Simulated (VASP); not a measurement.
**HoS: single point with LDA+U**

HoS:

```xyz
2
Lattice="0.0000 3.0058 3.0058 3.0058 0.0000 3.0058 3.0058 3.0058 0.0000" Properties=species:S:1:pos:R:3 pbc="T T T"
Ho    0.0000    0.0000    0.0000
S     1.5029    1.5029    1.5029
```

The cell comes from a database or a generator and needn't be the stable form of this composition.

| Quantity | Value |
| --- | --- |
| Program | VASP 6.6.1 |
| Task | single point |
| Functional | LDA |
| Potentials or basis | VASP PAW PBE potentials, release 64 (Ho, S) |
| Cutoff | 520 eV |
| k mesh | 6 × 6 × 6 |
| Occupations | gaussian, width 0.05 eV |
| Spin | collinear spin, ferromagnetic start |
| Starting moments | [4.0, 0.0] μB |
| Fixed moment | 4 μB |
| Hubbard terms | Ho f U = 8 eV |
| Further INCAR settings | ALGO = Normal; EDIFF = 1e-07 |

The pressure is 2.5 GPa, the net moment is 4.00 μB per cell and the site moments are Ho +3.57; S -0.00 μB. The valence electrons inside the program's atomic spheres are Ho 18.67; S 3.78.

Eigenvalues of the final occupation matrices:
| site | spin | trace | eigenvalues |
| --- | --- | --- | --- |
| site 1 f | 1 | 6.94 | 0.99 0.99 0.99 0.99 0.99 0.99 0.99 |
| site 1 f | 2 | 3.48 | 0.00 0.00 0.00 0.83 0.83 0.83 0.98 |

Run time: 28 s on 1 thread of Intel(R) Xeon(R) 6975P-C (Granite Rapids), with other jobs on the host, peak memory 0.18 GiB.

Caveat: the magnetic or orbital state may not be the lowest; the PAW data sets were made with another functional, which shifts forces and pressure a little; spin-orbit coupling is left out, which moves the levels of the heavy elements; the total moment is fixed, so each spin has its own Fermi level. The state reached can hang on the start; a lower one may exist.
